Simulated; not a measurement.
## Notes on a calculation: AlB2-type PaGe₂

The computed numbers are results of PBE, scalar-relativistic (collinear spin) in a plane-wave PAW code at 420 eV, 10×10×10 k-mesh, Gaussian smearing of 0.05 eV. The datasets are the program's generated set soft_2.

The start was a prototype's sites filled with these elements, not a measured cell.

The first cell:

```
Pa Ge
1.0
     4.13908    0.00000    0.00000
    -2.06954    3.58455    0.00000
     0.00000    0.00000    4.48164
Pa Ge
1 2
Cartesian
  0.0000 0.0000 0.0000
  0.0000 2.3897 2.2408
  2.0695 1.1949 2.2408
```

Starting moments (μB, in the order of the atoms): 2.0, 0.0, 0.0.

The first steps of the search for zero pressure:

| run | level | k-mesh | kind | V (Å³/atom) | P (GPa) | gap on the mesh (eV) | largest moment (μB) |
| --- | --- | --- | --- | --- | --- | --- | --- |
| 1 | PBE | 6×6×4 | fixed cell | 22.16 | -2.9 | metal | 0.20 |

Question: At which volume does PBE reach zero pressure?

Answer: 20.97 Å³/atom, about 5.4 % under the start.

The steps that followed:

| run | level | k-mesh | kind | V (Å³/atom) | P (GPa) | E − E(final) (meV/atom) | gap on the mesh (eV) | largest moment (μB) |
| --- | --- | --- | --- | --- | --- | --- | --- | --- |
| 2 | PBE | 6×6×4 | shape and atoms relaxed, volume fixed | 22.16 | -5.0 | – | metal | 0.00 |
| 3 | PBE | 6×6×4 | shape and atoms relaxed, volume fixed | 21.43 | -2.2 | – | metal | 0.00 |
| 4 | PBE | 6×6×4 | shape and atoms relaxed, volume fixed | 20.95 | 0.0 | – | metal | 0.00 |
| 5 | PBE | 10×10×10 | shape and atoms relaxed, volume fixed | 20.95 | 0.2 | 0.0 | metal | 0.00 |
| 6 | PBE | 10×10×10 | shape and atoms relaxed, volume fixed | 20.97 | 0.1 | 0.0 | metal | 0.00 |

The cell is relaxed to zero pressure at this level.

The final structure (symmetry read at 0.01 Å). Symmetry: P6/mmm, No. 191, hexagonal system. The conventional cell has a = 4.346 Å, b = 4.346 Å, c = 3.845 Å, α = 90.00°, β = 90.00°, γ = 120.00°. Pa (site symmetry 6/mmm) is surrounded by 12 Ge at 3.16 Å. Ge (site symmetry -6m2) has 3 Ge at 2.51 Å as nearest neighbours. (Neighbours are counted to 15 % beyond the shortest distance.)

```tsv
atom	site	symmetry	x	y	z
Pa	1a	6/mmm	0.0000	0.0000	0.0000
Ge	2d	-6m2	0.3333	0.6667	0.5000
```

- None of 5 magnetic starts ended more than 0.5 meV/atom under the solution without spin polarisation.
- At the final geometry the gap, band path included, is zero (metallic) and no site carries a moment.
- The equation of state gives B0 = 101 GPa and B0′ = 4.7.
- Against the elements' standard states, run alike and uncorrected, the formation energy is -0.29 eV/atom.
- The runs in the table took roughly 0.8 core-minutes.

**What lies behind the numbers.**

The calculation's cell holds 41 valence electrons, an odd number. Without magnetic order each band takes two, so one stays part-filled and the crystal must be a metal. (Only strong correlation, outside this picture, could make a Mott insulator of it.)

These numbers lack spin–orbit coupling.

Hardware used for the timed runs behind this: 2 threads of Arm Neoverse N1. The hosts were shared with other jobs. The program was a development build.
